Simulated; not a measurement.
Structures of Ca3Ge: which is lowest?

Plane-wave DFT with scalar-relativistic PAW potentials, cutoff 420 eV, Γ-centred meshes chosen by cell and gap, Gaussian smearing with energies taken to zero width. Every cell was relaxed (cell and atoms) in a run of its own, within the symmetry of its start. Functional: PBE.

Relaxed structures (starts from databases or built by putting these elements on another compound's sites):
A. Pm-3m, 4 atoms in the computed cell, a = 4.870 Å; sites (symmetry × multiplicity) Ca 4/mm.m × 3, Ge m-3m × 1; start: built
B. P6/mmm, 4 atoms in the computed cell, a = 5.442 Å, c = 5.820 Å; sites (symmetry × multiplicity) Ca -6m2 × 2 + 6/mmm × 1, Ge 6/mmm × 1; start: built
C. Fm-3m, 4 atoms in the computed cell, a = 7.814 Å; sites (symmetry × multiplicity) Ca -43m × 8 + m-3m × 4, Ge m-3m × 4; start: built

Question: Rank them by energy. Could pressure change the order?

Answer:
| structure | group | E − E(lowest) (meV/atom) | V (Å³/atom) | gap on mesh (eV) |
| --- | --- | --- | --- | --- |
| A | Pm-3m | 0.0 | 28.88 | 0.00 |
| B | P6/mmm | 152 | 37.31 | 0.00 |
| C | Fm-3m | 182 | 29.82 | 0.00 |

A is lowest, 152 meV/atom under B. The lowest is also the densest of these, so pressure wouldn't bring one of the others in at first order. Other structures may lie lower than all of these, and vibrations aren't counted.

Run times: 3 timed runs behind this (PBE cell relaxation; inputs of 4 atoms) took 31 to 86 s of wall time each, on one thread of Arm Neoverse V2. Launch command: `dft run input.yaml --threads 1 --pin off --max-ram 2560MiB --backend cpu --events-out ev --progress --plain --runs-dir out`. The hosts were shared, so the times are rough. The program was a development build.
